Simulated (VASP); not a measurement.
Write the native input for VASP 6.6.1 that does the following.

* Task: single point
* Functional: r2SCAN
* Dispersion: rVV10
* Potentials or basis: VASP PAW PBE potentials, release 64 (Ga_d, N)
* Cutoff: 520 eV
* k mesh: 12 × 12 × 1
* Occupations: gaussian, width 0.04 eV
* Spin: no spin polarisation
* Dipole correction: yes
* Further INCAR settings: ALGO = Normal; EDIFF = 1e-07; NBANDS = 16

The system is GaN, a slab with vacuum.

```xyz
2
Lattice="3.2385 0.0000 0.0000 -1.6192 2.8046 0.0000 0.0000 0.0000 21.5600" Properties=species:S:1:pos:R:3 pbc="T T T"
Ga    0.0000    0.0000   14.0998
N     0.0000    1.8697   14.1103
```

The cell was built by a generator and needn't be a form met in nature.

One way to write it, as run:

POSCAR

```
GaN
1.0
    3.2384901340      0.0000000000      0.0000000000
   -1.6192450670      2.8046147259      0.0000000000
    0.0000000000      0.0000000000     21.5600000000
Ga N
1 1
Direct
    0.0000000000      0.0000000000      0.6539774505
    0.3333333333      0.6666666667      0.6544660451
```

INCAR.step1

```
SYSTEM = GaN
PREC = Accurate
ENCUT = 520
ISMEAR = 0
SIGMA = 0.04
LREAL = .False.
LASPH = .True.
NELM = 100
LDIPOL = .True.
IDIPOL = 3
DIPOL = 0.5 0.5 0.654
NBANDS = 16
GGA = PE
ALGO = Normal
EDIFF = 1E-4
LWAVE = .True.
LCHARG = .False.
```

INCAR.step2

```
SYSTEM = GaN
PREC = Accurate
ENCUT = 520
EDIFF = 1E-7
ISMEAR = 0
SIGMA = 0.04
LREAL = .False.
LASPH = .True.
NELM = 100
ALGO = Normal
ISIF = 2
LWAVE = .False.
LCHARG = .False.
LDIPOL = .True.
IDIPOL = 3
DIPOL = 0.5 0.5 0.654
METAGGA = R2SCAN
LMIXTAU = .True.
LUSE_VDW = .True.
IVDW_NL = 2
BPARAM = 11.95
CPARAM = 0.0093
NBANDS = 16
ISTART = 1
```

KPOINTS

```
regular mesh
0
Gamma
  12 12 1
  0 0 0
```

Potentials or basis: VASP PAW PBE potentials, release 64 (Ga_d, N).

Run with:

```console
$ cat potpaw_PBE.64/Ga_d/POTCAR potpaw_PBE.64/N/POTCAR > POTCAR
$ cp INCAR.step1 INCAR
$ mpirun -np 1 vasp_std > vasp.out
$ cp INCAR.step2 INCAR
$ mpirun -np 1 vasp_std > vasp.out
```

It gave:

```
Largest force          : 0.029 eV/Å
Band gap on the k mesh : 2.40 eV, indirect (least direct gap 2.69 eV)
```

Caveat: the PAW data sets were made with another functional, which shifts forces and pressure a little.

It took 8.6 min on 1 thread of Intel(R) Xeon(R) Platinum 8259CL CPU @ 2.50GHz (Skylake/Cascade Lake), with other jobs on the host, peak memory 0.67 GiB.
